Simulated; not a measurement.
## ZnRh, a slab in vacuum

```yaml
crystal:
  lattice:
    - [3.31654, 0.00000, 0.00000]
    - [0.00685, -4.06685, 0.00000]
    - [0.00000, 0.00000, 16.25342]
  atoms:
    - { symbol: Zn, position: [0.50577, 0.50955, 0.18807] }
    - { symbol: Zn, position: [0.50769, 0.49088, 0.43958] }
    - { symbol: Zn, position: [0.50293, 0.00239, 0.06094] }
    - { symbol: Zn, position: [0.51844, 0.00268, 0.31528] }
    - { symbol: Rh, position: [0.97341, 0.00167, 0.19141] }
    - { symbol: Rh, position: [0.02190, 0.00138, 0.44056] }
    - { symbol: Rh, position: [0.99911, 0.49425, 0.06228] }
    - { symbol: Rh, position: [0.00843, 0.48624, 0.31500] }
```

The numbers come from plane-wave PAW DFT: PBE, collinear spin, 420 eV, 5×5×1 (shifted by 0.5, 0, 0 steps) k points, cold occupations (width 0.0236 eV). Nothing was relaxed.

The state carries no moments; the state need not be the lowest.

- Forces: The largest is on Rh5: 0.97 eV/Å, components (0.81, -0.05, -0.52). It makes 159° with the line to a nearest neighbour, Zn4 at 2.52 Å, pointing away from it.
- Electronic structure: It is a metal, with about 5.8 states/eV a cell as the mean within 0.25 eV of the Fermi level, mostly Rh d (83 %).
- Contacts: Zn–Rh at 2.52 Å: least valence density 0.37 e/Å³ and ELF 0.24 there. Rh–Rh at 2.82 Å: least valence density 0.32 e/Å³ and ELF 0.32 there. Zn–Zn at 2.83 Å: least valence density 0.19 e/Å³ and ELF 0.24 there. Both are smooth PAW fields, read partly inside the augmentation spheres.
- Formation energy: 0.01 eV an atom against the elements' usual phases (free molecules for gases, crystals otherwise, with no correction for O₂ or N₂), too near zero to call. Relaxing would lower it.

Origin: a slab in vacuum, so it need not be a known compound. Caveats: the exchange-correlation potential is rough where the density is thin; the k mesh is coarse if the cell is a metal; stress is the mean over slab and vacuum.

Cost: the run behind this (8 atoms in its input) took 1.7 min (wall time) on one thread (processor not recorded). The program was a development build.
